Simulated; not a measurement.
Computed with an electronic-structure code, DFT PBE, scalar-relativistic, plane waves, PAW. Several structures of SiSn4 were relaxed, and the powder pattern of one of them was computed from 10° to 70° in 2θ (λ = 1.5406 Å; lines under 1 % are left out).

Cu Kα1 powder pattern (kinematic, no thermal factors).
2θ (°) (relative intensity): 15.98 (2), 16.91 (100), 23.35 (1), 32.28 (79), 34.21 (22), 36.66 (88), 47.75 (52), 52.36 (5), 57.57 (15), 60.47 (20), 62.86 (18), 67.57 (9), 68.70 (17)

Question: Which structure gives it?
A. Space group I4/mmm (No. 139), tetragonal, a = 8.333 Å, c = 3.779 Å. Around Si lie 8 Sn at 2.93 Å; Sn has 2 Si at 2.93 Å, 6 Sn at 3.17–3.32 Å and 3 Sn at 3.78–3.86 Å.
B. Space group P6/mmm (No. 191), hexagonal, a = 6.398 Å, c = 5.238 Å. Si has 2 Sn at 2.62 Å; Sn on a site of symmetry mmm is surrounded by 6 Sn at 3.20 Å; around Sn on a site of symmetry 6/mmm lie 2 Si at 2.62 Å and 6 Sn at 3.20 Å.
C. Space group P-3m1 (No. 164), trigonal, a = 3.321 Å, c = 26.732 Å. Around Si lie 6 Sn at 3.02–3.04 Å and 6 Si at 3.32 Å; Sn on its first site is surrounded by 12 Sn at 3.32–3.50 Å; Sn on its second site is surrounded by 3 Si at 3.02 Å, 6 Sn at 3.32 Å and 3 Sn at 3.56 Å; 2 more sites not described.

Answer: B. Its strongest line, at 2θ = 16.91°, has d = λ/(2 sin θ) = 5.238 Å and is the (0 0 1) reflection of the conventional P6/mmm cell with a = 6.398 Å, c = 5.238 Å. The others have their strongest lines at 33.8° (A); 35.4° (C).

The cells needn't be stable.
